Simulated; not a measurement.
input.yaml

```yaml
crystal:
  lattice:
    - [3.0257833415, 0.0, 0.0]
    - [0.0, 3.0257833415, 0.0]
    - [0.0, 0.0, 3.0257833415]
  atoms:
    - { symbol: Hf, position: [0.0, 0.0, 0.0] }
hamiltonian:
  xc: rpbe
  pseudopotentials:
    kind: paw
    paw:
      Hf: "pseudopotentials/Hf.paw"
basis:
  ecutwfc: 420
  fft_grid_basis: typed
kpoints:
  mp_grid: { grid: [12, 12, 12], shift: [0, 0, 0] }
magnetization:
  spin_polarized: false
scf:
  occupations: { method: fermi_dirac, width: 0.1 }
  lower_state_search: "off"
output:
  stress: true
```

Terminal output

```
Engine: dft, x86_64-unknown-linux-gnu
Pseudopotentials: kind: paw
Pseudopotential: Hf, paw, valence charge 26, recommended cutoff 420 eV (normal) 
Functional definition: RPBE
  parameter kappa = 0.804
  parameter beta = 0.06672455060314922
  exchange = rpbe_x(kappa = kappa, mu = beta*pi^2/3)
  correlation = pbe_c(beta = beta)
Crystal: 1 atoms, lattice volume = 27.702 Å³
Basis set: ecut = 420 eV, 515 PW (Γ)
Bands: 17, of which v1, the nominal top of the filled ones, is band 13 counted from 1 (12 counted from 0)
Symmetry: 48 space group operations
Space group: Pm-3m (ITA 221), of the structure as read, at distance tolerance 3.0e-5 Å
k-points: 84 of 1728
Non-local potential: Hf, projectors of the file, l = 0: 3, l = 1: 2, l = 2: 2, l = 3: 3
PAW form: soft (Blöchl's): semilocal exchange-correlation on the pseudo side does not see the compensation charge
PAW frozen core: Hf, regenerated for the run's functional, and the local potential with it (the file was generated under x = pbe(κ = 0.804, μ = 0.2195149727645171), c = pbe(β = 0.06672455060314922))
PAW one-centre angular grid: Hf, 590 points (default); XC on 64 Gauss nodes
Initial density: superposition of atomic densities (neutral atoms: chi_scale 0, normalization atom), corrected by the library's trained network
Initial wavefunctions: pseudopotential atomic-orbital guess
Functional: x = rpbe, c = pbe(β = 0.06672455060314922)
SCF iter   1: F=—  HF=-15732.694130 eV  |F-HF|=—  |Δ(HF+E_count)|=         —  Δρ=3.50e-3  dr2=2.52e-3  ethr=1.77e-3  ⟨swp⟩=4.1  Hψ=5910  notcnv=0
SCF iter   2: F=—  HF=-15732.694255 eV  |F-HF|=—  |Δ(HF+E_count)|=   1.25e-4  Δρ=1.99e-3  dr2=8.01e-4  ethr=9.68e-6  ⟨swp⟩=2.5  Hψ=2921  notcnv=0
SCF iter   3: F=—  HF=-15732.694443 eV  |F-HF|=—  |Δ(HF+E_count)|=   1.87e-4  Δρ=6.34e-4  dr2=7.04e-5  ethr=3.08e-6  ⟨swp⟩=2.0  Hψ=2198  notcnv=0
SCF iter   4: F=—  HF=-15732.694293 eV  |F-HF|=—  |Δ(HF+E_count)|=   1.50e-4  Δρ=1.69e-4  dr2=4.67e-6  ethr=2.71e-7  ⟨swp⟩=2.0  Hψ=2545  notcnv=0
SCF iter   5: F=—  HF=-15732.694303 eV  |F-HF|=—  |Δ(HF+E_count)|=   9.52e-6  Δρ=6.92e-5  dr2=9.72e-7  ethr=1.79e-8  ⟨swp⟩=2.0  Hψ=2544  notcnv=0
SCF iter   6: F=-15732.694303 eV  HF=-15732.694303 eV  |F-HF|=1.01e-9  |Δ(HF+E_count)|=   1.12e-7  Δρ=1.05e-5  dr2=2.00e-8  ethr=3.85e-10  ⟨swp⟩=3.3  Hψ=5552  notcnv=0
SCF 1 converged in 6 iterations: F = -15732.694303 eV  dr2 = 2.00e-8
SCF converged after 6 iterations
Free energy (F): -15732.694303 eV
Harris-Foulkes:  -15732.694303 eV  (|F-HF|=1.01e-9)
Internal energy: -15732.633956 eV  (E = F + TS)
E sigma→0 (E₀):  -15732.664129 eV
Entropy (-TS):   -0.060347 eV (-60.347 meV/atom)
Fermi energy:    15.335969 eV
--- Per-component energies (eV) ---
  E_band       = -82.157693
  E_kinetic    = 422.642964
  E_local      = -5794.459427  (includes V_loc(G=0)·N_el)
  E_nonlocal   = -1246.221030
  E_hartree    = 2688.220632
  E_xc         = -299.272743
  E_vxc        = -264.300195  (∫ρ·V_xc dr)
  E_paw        = -6939.464419  (= ΣΔE_a)
  E_vpaw       = 1423.752327  (= ΣTr[D̂ρ^β])
  E_aug_tail   = -0.000001  (compensation charges beyond the density's cutoff)
  E_ewald      = -4563.893956
  E_core_change = -0.185977  (= ΣΔE_core)
  E_smearing   = -0.060347  (= −TS)
  E_closure    = -0.000000  (closes the sum)
  Σ components = -15732.694303   (vs F -15732.694303, Δ=0.00e0)
--- Stress (GPa, compression-positive) ---
       -4.658713       0.000000       0.000000
        0.000000      -4.658713       0.000000
        0.000000       0.000000      -4.658713
  P = ⅓ Tr σ = -4.6587 GPa (-46.587 kbar)
```

Command:

```sh
dft run input.yaml --threads 2 --pin off --max-ram 5120MiB --backend cpu --events-out ev --progress --plain --runs-dir out
```

On 2 threads of Intel(R) Xeon(R) Platinum 8259CL CPU @ 2.50GHz (Skylake/Cascade Lake) (shared host) this took about 1.5 s of wall time and 2.3 s of CPU time.
